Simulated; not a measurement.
# LuSe (Pm-3m, relaxed from a PbO start): other levels of theory at one geometry

One table from this session's results is given with a row withheld; the runs are named, their logs left out.

Computed with an electronic-structure code (DFT at several levels, plane waves, PAW, unless a step's input says otherwise).

2 further runs of the same task are left out: 2 that didn't finish. Runs told in other sessions of the task aren't counted.

### The structure to begin with

The structure is cubic, space group Pm-3m (No. 221). The conventional cell has a = 3.489 Å, b = 3.489 Å, c = 3.489 Å, α = 90.00°, β = 90.00°, γ = 90.00°. Lu (site symmetry m-3m) is surrounded by 8 Se at 3.02 Å. Around Se (site symmetry m-3m) lie 8 Lu at 3.02 Å.

Coordinates:

```cif
data_structure
_symmetry_space_group_name_H-M 'P 1'
_symmetry_Int_Tables_number 1
_cell_length_a 4.9344
_cell_length_b 4.9344
_cell_length_c 3.4881
_cell_angle_alpha 90.000
_cell_angle_beta 90.000
_cell_angle_gamma 90.000
_cell_volume 84.93
loop_
_atom_site_label
_atom_site_type_symbol
_atom_site_fract_x
_atom_site_fract_y
_atom_site_fract_z
_atom_site_occupancy
Lu1 Lu 0.50000 0.00000 0.49998 1
Lu2 Lu 0.00000 0.50000 0.50002 1
Se1 Se 0.00000 0.00000 0.00000 1
Se2 Se 0.50000 0.50000 0.00000 1
```

This cell comes from an earlier session at PBE: 21.232 Å³/atom at 0.00 GPa, on a 8×8×10 mesh, a metal on this mesh.

Levels to run: PBE+SOC; r²SCAN; PBEsol; LDA. Hardware: 2 threads of Arm Neoverse V1, shared host.

The first run:

Contents of input.yaml:

```yaml
crystal:
  lattice:
    - [4.9343690022, 0.0, 0.0]
    - [0.0, 4.9343690022, 0.0]
    - [0.0, 0.0, 3.4880792819]
  atoms:
    - { symbol: Lu, position: [0.5, 0.0, 0.4999846277] }
    - { symbol: Lu, position: [0.0, 0.5, 0.5000153723] }
    - { symbol: Se, position: [0.0, 0.0, 0.0] }
    - { symbol: Se, position: [0.5, 0.5, 0.0] }
basis:
  ecutwfc: 420
  ecutrho_ratio: 4
kpoints:
  mp_grid: { grid: [8, 8, 10] }
hamiltonian:
  xc: pbe
scf:
  occupations: { method: gaussian, width: 0.05 }
output:
  forces: true
  stress: true
  eigenvalues: true
  populations: true
  hubbard: { sites: [{ species: Lu, l: f }] }
  dos: { projected: true, de: 0.02 }
  write_density: true
  write_potential: true
  elf: true
  volumetric_format: npy
magnetization:
  noncollinear: true
  spin_orbit: true
```

The run is started by

```
$ dft run input.yaml --threads 2 --pin off --max-ram 2662MiB --backend cpu --events-out ev --progress --plain --runs-dir out
```

Steps of the session up to this table: PBE+SOC; r²SCAN; PBEsol; LDA.

One of the session's tables, all rows but one given; the rest of the session is left out.

```
  level  pressure (GPa)
    PBE             0.0
    LDA            -6.9
 PBEsol            -4.1
PBE+SOC            -0.2
 r²SCAN               ?
```

**Question.** Estimate the row for r²SCAN.

The run gave: pressure (GPa): -1.6. In the column «pressure (GPa)» it lies between PBEsol (-4.1) and PBE+SOC (-0.2).

The pressure runs from -6.9 GPa (LDA) to 0.0 GPa (PBE); a negative pressure means that level wants a smaller cell, a positive one a larger cell. Total energies of different levels have different zeros and can't be compared.

Limits of these values: Warnings in the runs' records: near symmetry operation missed by atoms.

Wall-clock times with 4 atoms in the input: PBEsol single point, 16 s; LDA single point, 18 s; r2SCAN single point, 39 s; PBE single point, 65 s; PBE single point with spin-orbit coupling, 3.3 min. They ran on 2 threads of Arm Neoverse V1. The times give a sense of scale, and aren't a controlled comparison. The machines were shared, and the program was a development build.
